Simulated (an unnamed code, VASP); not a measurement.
## One calculation of HfS2, two programs

```
Hf S
1.0
     3.61836    0.00000    0.00000
    -1.80918    3.13359    0.00000
     0.00000    0.00000   32.00000
Hf S
1 2
Cartesian
  0.0000 0.0000 16.0000
  0.0000 2.0891 17.4555
  1.8092 1.0445 14.5445
```

The cell was built by a generator and needn't be a form met in nature.

Alike in both runs: functional PBE; dispersion D3(BJ); k mesh 9 × 9 × 1; occupations gaussian, width 0.02 eV; no spin polarisation.

The unnamed code relaxed the structure, and its values are those at the end. VASP's run is a single point on that final structure, the one shown.

|  | VASP | unnamed code |
| --- | --- | --- |
| version | VASP 6.6.1 | unnamed code |
| potentials or method | VASP PAW PBE potentials, release 64 (Hf_pv, S) | scalar-relativistic, plane waves, PAW |
| plane-wave cutoff (eV) | 520 | 420 |
| valence electrons in the cell | 22 | 38 |

The unnamed code gave:

```
gap on the k mesh at the Fermi level (eV) : 1.23
least direct gap on the mesh (eV)         : 2.06
rms of the force components (eV/Å)        : 0.001
```

**Question.** What did VASP give for the same quantities?

**Answer.** gap on the k mesh at the Fermi level (eV): 1.25; least direct gap on the mesh (eV): 2.08; rms of the force components (eV/Å): 0.032.

The two sets of potentials don't hold the same shells in valence.

Caveats: spin-orbit coupling is left out, which moves the levels of the heavy elements. PBE gaps usually lie below the measured ones, often by a third to a half.
